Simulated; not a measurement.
Theory: DFT PBE, scalar-relativistic, plane waves, PAW. Settings: cutoff 420 eV, Γ-centred meshes spaced at most about 0.3 Å⁻¹, and about 0.25 Å⁻¹ or finer for metals (2π included), Gaussian smearing. No spin polarisation.

These are static total energies at zero pressure.

Two relaxed structures of Ag₃B₄:

1.

```cif
data_structure
_symmetry_space_group_name_H-M 'P-3m1'
_symmetry_Int_Tables_number 164
_cell_length_a 2.9646
_cell_length_b 2.9646
_cell_length_c 11.1962
_cell_angle_alpha 90.000
_cell_angle_beta 90.000
_cell_angle_gamma 120.000
_cell_volume 85.22
loop_
_atom_site_label
_atom_site_type_symbol
_atom_site_symmetry_multiplicity
_atom_site_Wyckoff_symbol
_atom_site_fract_x
_atom_site_fract_y
_atom_site_fract_z
_atom_site_occupancy
Ag1 Ag 2 d 0.66667 0.33333 0.70570 1
Ag2 Ag 1 a 0.00000 0.00000 0.00000 1
B1 B 2 d 0.33333 0.66667 0.50548 1
B2 B 2 d 0.33333 0.66667 0.84726 1
```

2.

```cif
data_structure
_symmetry_space_group_name_H-M 'P-3m1'
_symmetry_Int_Tables_number 164
_cell_length_a 3.3770
_cell_length_b 3.3770
_cell_length_c 10.3007
_cell_angle_alpha 90.000
_cell_angle_beta 90.000
_cell_angle_gamma 120.000
_cell_volume 101.73
loop_
_atom_site_label
_atom_site_type_symbol
_atom_site_symmetry_multiplicity
_atom_site_Wyckoff_symbol
_atom_site_fract_x
_atom_site_fract_y
_atom_site_fract_z
_atom_site_occupancy
Ag1 Ag 1 a 0.00000 0.00000 0.00000 1
Ag2 Ag 2 d 0.33333 0.66667 0.19909 1
B1 B 3 f 0.50000 0.00000 0.50000 1
B2 B 1 b 0.00000 0.00000 0.50000 1
```

Question: Which is lower in energy, and by how much?

Answer: Cell 2 is lower, by 0.38 eV/atom. Cell 1 has space group P-3m1 (No. 164), 12.2 Å³/atom and no gap on its mesh; cell 2 has space group P-3m1 (No. 164), 14.5 Å³/atom and no gap. Counting B atoms around Ag (those within 1.25 times the shortest such distance or 1.15 times the sum of covalent radii, 1.27 where that leaves under three; a plus sign parts nearer from farther groups; the shortest distance is added where it exceeds 1.18 times the sum of covalent radii; a slash parts the counts of unlike sites), cell 1 has Ag 6/4+3 and cell 2 has Ag 3+3+6 from 3.2 Å/14+24 from 5.2 Å. Cell 1 and cell 2 both hold B–B nets. The lower one is the more open, so pressure narrows the difference. Even the lower one lies +0.60 eV/atom against the reference forms of the elements (uncorrected), so neither is stable at this level. Both come from invented guesses.

Weakly bound directions are ill-defined at this level, which has no dispersion term (P-3m1 at 14.5 Å³/atom), and this can change margins and order among such cells. Cells relaxed within their symmetry can be saddle points.
